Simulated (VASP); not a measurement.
# TiTe (F-43m) in VASP: further runs, part 2 of 2

VASP 6.6.1. The steps go on from the part before.

### Step 5. Single point, PBE+U, collinear spin, ferromagnetic start

INCAR

```
SYSTEM = TiTe
ALGO = Normal ; EDIFF = 1E-7
ENCUT = 520 ; GGA = PE
ISIF = 2 ; ISMEAR = 0
ISPIN = 2 ; LASPH = .TRUE.
LCHARG = .FALSE. ; LDAU = .TRUE.
LDAUJ = 0 0 ; LDAUL = 2 -1
LDAUPRINT = 1 ; LDAUTYPE = 2
LDAUU = 6 0 ; LMAXMIX = 4
LORBIT = 11 ; LREAL = .FALSE.
LWAVE = .FALSE. ; MAGMOM = 1 0
NBANDS = 20 ; NELM = 100
NUPDOWN = 0 ; PREC = Accurate
SIGMA = 0.05
```

KPOINTS

```
k-points
0
G
  5 5 5
  0 0 0
```

POSCAR

```
TiTe
1.0
    0.0000000000      3.3105989600      3.3105989600
    3.3105989600      0.0000000000      3.3105989600
    3.3105989600      3.3105989600      0.0000000000
Ti Te
1 1
Direct
    0.0000000000      0.0000000000      0.0000000000
    0.2500000000      0.2500000000      0.2500000000
```

Potentials or basis: VASP PAW PBE potentials, release 64 (Ti_sv, Te).

Launch:

```
$ cat potpaw_PBE.64/Ti_sv/POTCAR potpaw_PBE.64/Te/POTCAR > POTCAR
$ mpirun -np 1 vasp_std > vasp.out
```

OUTCAR:

```text
SYSTEM = TiTe
   EDIFF = 1E-7
   ENCUT = 520
   GGA = PE
   ISIF = 2
   ISMEAR = 0
   ISPIN = 2
   LASPH = .TRUE.
   LORBIT = 11
   LREAL = .FALSE.
   NELM = 100
   NUPDOWN = 0
   PREC = Accurate

 ion  position               nearest neighbor table
   1  0.000  0.000  0.000-   2 2.87   2 2.87   2 2.87   2 2.87
   2  0.250  0.250  0.250-   1 2.87   1 2.87   1 2.87   1 2.87

  LATTYP: Found a face centered cubic cell.
 ALAT       =     6.6211979200

  Lattice vectors:

 A1 = (   0.0000000000,   3.3105989600,   3.3105989600)
 A2 = (   3.3105989600,   0.0000000000,   3.3105989600)
 A3 = (   3.3105989600,   3.3105989600,   0.0000000000)

[... 695 lines left out ...]
 VOLUME and BASIS-vectors are now :
 -----------------------------------------------------------------------------
  energy-cutoff  :      520.00
  volume of cell :       72.57
      direct lattice vectors                 reciprocal lattice vectors
     0.000000000  3.310598960  3.310598960    -0.151030072  0.151030072  0.151030072
     3.310598960  0.000000000  3.310598960     0.151030072 -0.151030072  0.151030072
     3.310598960  3.310598960  0.000000000     0.151030072  0.151030072 -0.151030072

 POSITION                                       TOTAL-FORCE (eV/Angst)
 -----------------------------------------------------------------------------------
      0.00000      0.00000      0.00000        -0.000000      0.000000      0.000000
      1.65530      1.65530      1.65530         0.000000     -0.000000     -0.000000
 -----------------------------------------------------------------------------------
    total drift:                                0.000000      0.000000      0.000000

  FREE ENERGIE OF THE ION-ELECTRON SYSTEM (eV)
  ---------------------------------------------------
  free  energy   TOTEN  =        -6.5787253633 eV

  energy  without entropy=       -6.5764335167  energy(sigma->0) =       -6.57757944

 total charge

# of ion       s       p       d       tot
------------------------------------------
    1        2.161   6.050   1.709   9.920
    2        1.331   2.077   0.040   3.448
--------------------------------------------------
tot          3.492   8.127   1.749  13.368

 magnetization (x)

# of ion       s       p       d       tot
------------------------------------------
    1       -0.000   0.000  -0.000  -0.000
    2        0.000   0.000   0.000   0.000
--------------------------------------------------
tot         -0.000   0.000  -0.000  -0.000
```

OSZICAR:

```text
N       E                     dE             d eps       ncg     rms          rms(c)
DAV:   1     0.141944402791E+03    0.14194E+03   -0.75301E+03   800   0.798E+02
DAV:   2     0.227698283234E+01   -0.13967E+03   -0.13433E+03   824   0.240E+02
[... 11 lines left out ...]
DAV:  14    -0.657871366644E+01   -0.82516E-04   -0.51950E-04   904   0.741E-02    0.388E-02
DAV:  15    -0.657872288588E+01   -0.92194E-05   -0.37363E-05   948   0.348E-02    0.208E-02
DAV:  16    -0.657872492252E+01   -0.20366E-05   -0.11170E-05   900   0.181E-02    0.661E-03
DAV:  17    -0.657872525928E+01   -0.33675E-06   -0.65256E-07   932   0.516E-03    0.264E-03
DAV:  18    -0.657872538479E+01   -0.12552E-06   -0.79487E-07   780   0.267E-03    0.134E-03
DAV:  19    -0.657872536329E+01    0.21498E-07   -0.26156E-07   724   0.253E-03
   1 F= -.65787254E+01 E0= -.65775794E+01  d E =-.229185E-02  mag=     0.0000
```

It took 63 s on 1 thread of Intel Xeon Platinum 8375C at 2.90GHz (Ice Lake), shared host; peak memory 0.24 GiB.

What came out:

| Item | Value |
| --- | --- |
| Free energy | -6.5787 eV |
| Pressure | -4.6 GPa |
| Net moment | 0.00 μB per cell |
| Valence electrons inside the program's atomic spheres | Ti 9.92; Te 3.45 |

Eigenvalues of the final occupation matrices:
| site | spin | trace | eigenvalues |
| --- | --- | --- | --- |
| site 1 d | 1 | 0.86 | 0.03 0.03 0.27 0.27 0.27 |
| site 1 d | 2 | 0.86 | 0.03 0.03 0.27 0.27 0.27 |

Caveat: the total moment is fixed, so each spin has its own Fermi level; the U is typed as a test and isn't derived for this compound.

### Step 6. The reference run

An earlier run on the cell as given: functional PBE; potentials or basis VASP PAW PBE potentials, release 64 (Ti_sv, Te); cutoff 520 eV; k mesh 7 × 7 × 7; occupations fermi-dirac, width 0.05 eV; no spin polarisation.

- Pressure: -6.2 GPa
- Band gap on the k mesh: none (metal or under the smearing width)

### Step 7. The runs side by side

| level | spin | U | fixed moment (μB) | k mesh | smearing | supercell matrix | gap on the mesh (eV) | pressure (GPa) | moment (μB) |
| --- | --- | --- | --- | --- | --- | --- | --- | --- | --- |
| PBE+U | collinear, ferromagnetic start | Ti d U = 6 eV | - | 5 × 5 × 5 | gaussian 0.05 eV | - | 2.32 | 2.5 | 2.00 |
| PBE+U | collinear, antiferromagnetic start | Ti d U = 6 eV | - | 5 × 5 × 5 | gaussian 0.05 eV | [1, 0, 0, 0, 1, 0, 0, 0, 2] | 2.35 | 2.6 | 0.00 |
| PBE+U | collinear, random start | Ti d U = 6 eV | - | 5 × 5 × 5 | gaussian 0.05 eV | - | 2.31 | 2.6 | 2.00 |
| PBE+U | collinear, ferromagnetic start | Ti d U = 6 eV | 0 | 5 × 5 × 5 | gaussian 0.05 eV | - | - | -4.6 | 0.00 |
| PBE | off | - | - | 7 × 7 × 7 | fermi-dirac 0.05 eV | - | none | -6.2 | - |

Alike in all rows: task single point; potentials or basis VASP PAW PBE potentials, release 64 (Ti_sv, Te); cell as given; cutoff (eV) 520.

On the cell as given the gap runs from zero (PBE) to 2.35 eV (PBE+U); the meshes differ, which moves gaps too. The pressure there spans -6.2 GPa (PBE) to 2.6 GPa (PBE+U); a positive pressure means that this level wants a larger cell, a negative one a smaller.

Caveats: the U is typed as a test and isn't derived for this compound (some runs); spin-orbit coupling is left out, which moves the levels of the heavy elements (some runs); an odd mesh through Γ misses points on the zone boundary, where band edges often lie (some runs); the total moment is fixed, so each spin has its own Fermi level (some runs).

Total energies depend on the potentials used, so only differences within one code and one set of settings carry meaning.
